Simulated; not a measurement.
Runs of the program on VAs. Symmetry: Pm-3m, No. 221, cubic system. The conventional cell has a = 3.068 Å, b = 3.068 Å, c = 3.068 Å, α = 90.00°, β = 90.00°, γ = 90.00°. V (site symmetry m-3m) is surrounded by 8 As at 2.66 Å. Around As (site symmetry m-3m) lie 8 V at 2.66 Å. The cell was built by a generator and needn't be a form met in nature.

```csv
spin,fixed moment (μB),k mesh,gap on the mesh (eV),pressure (GPa),moment (μB)
"collinear, ferromagnetic start",-,9 × 9 × 9,none,0.0,0.00
"collinear, ferromagnetic start",2.0,7 × 7 × 7,-,(b),2.00
"collinear, random start",-,9 × 9 × 9,none,0.0,0.00
"collinear, program default start",0.0,7 × 7 × 7,-,0.2,0.00
"collinear, ferromagnetic start",1.0,7 × 7 × 7,-,1.5,1.00
"collinear, ferromagnetic start",3.0,7 × 7 × 7,-,(a),3.00
"collinear, ferromagnetic start",2.5,7 × 7 × 7,-,12.7,2.50
```

Alike in all rows: task single point; level PBE; potentials or basis built-in PAW; cell as given; cutoff (eV) 420; smearing fermi-dirac 0.05 eV.

Q: Fill in the values left out.

A: (a) 17.5; (b) 8.5.

Caveats: the total moment is fixed, so each spin has its own Fermi level (some runs); the thresholds are loose for stress (some runs); the starting moments weren't kept (some runs).

A k mesh can miss the band edges, and the runs leave out spin-orbit coupling on As.

A gap of «none» marks a metal or a gap under the smearing width.

Timing: 7 timed runs behind this (PBE single point; inputs of 2 atoms) took 0.75 to 5.1 s of wall time each (median 1.1 s), on 2 threads of Arm Neoverse V2. Launch command: `dft run input.yaml --threads 2 --pin off --max-ram 5632MiB --backend cpu --events-out ev --progress --plain --runs-dir out`. The hosts were shared, so the times are rough. The program was a development build.
